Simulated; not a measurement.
The calculation used DFT PBE, scalar-relativistic, plane waves, PAW. All cells share a 420 eV cutoff and Γ-centred k meshes spaced about 0.3 Å⁻¹ or finer (0.25 for metals, 2π included). No spin polarisation.

These are static total energies at zero pressure.

Two forms of LaSb were relaxed alike.

A.

```
La Sb
1.0
     2.16850   -6.15212    0.00000
     2.16850    6.15212    0.00000
     0.00000    0.00000    4.95277
La Sb
2 2
Direct
  0.12286 0.87714 0.25000
  0.87714 0.12286 0.75000
  0.38541 0.61459 0.25000
  0.61459 0.38541 0.75000
```

B.

```
La Sb
1.0
     4.59764    0.00000    0.00000
    -2.29882    3.98167    0.00000
     0.00000    0.00000   15.66087
La Sb
4 4
Cartesian
  0.0000 2.6544 1.9089
  2.2988 1.3272 9.7394
  0.0000 2.6544 5.9215
  2.2988 1.3272 13.7520
  0.0000 0.0000 0.0000
  0.0000 0.0000 7.8304
  2.2988 1.3272 3.9152
  0.0000 2.6544 11.7457
```

**Question.** Which is lower in energy, and by how much?

**Answer.** B is lower, by 45 meV/atom. A has space group Cmcm (No. 63), 33.0 Å³/atom and no gap on its mesh; B has space group P6_3/mmc (No. 194), 35.8 Å³/atom and no gap. Counting Sb atoms around La (those within 1.25 times the shortest such distance or 1.15 times the sum of covalent radii, 1.27 where that leaves under three; a plus sign parts nearer from farther groups), A has La 5+2 and B has La 6. The lower one is the more open, so pressure narrows the difference. Both come from trial cells of a structure search, whose lowest cell (rock salt type, Fm-3m, 35.1 Å³/atom) lies 78 meV/atom below the lower of the two. The part of the Crystallography Open Database at hand lists LaSb in space group No. 225, which no cell shown has.

Spin–orbit coupling, which can matter for Sb, is left out. The zero gap of Cmcm, P6_3/mmc may come from the functional, which often closes small gaps, or the cell may be a true semimetal. With atoms moved at random, B came back. A had no clear such test and can be a saddle point. Some types were kept out of the candidates beforehand, so the set may lack a known form.

Cost: 3 of the runs behind this (PBE cell relaxation; inputs of 2 to 8 atoms) needed 15 s to 2.1 min of wall time each, on one thread of Intel Xeon 6975P-C (Granite Rapids). Launch command: `dft run input.yaml --threads 1 --pin off --max-ram 2560MiB --backend cpu --events-out ev --progress --plain --runs-dir out`. The hosts were shared, so the times are rough. The program was a development build.
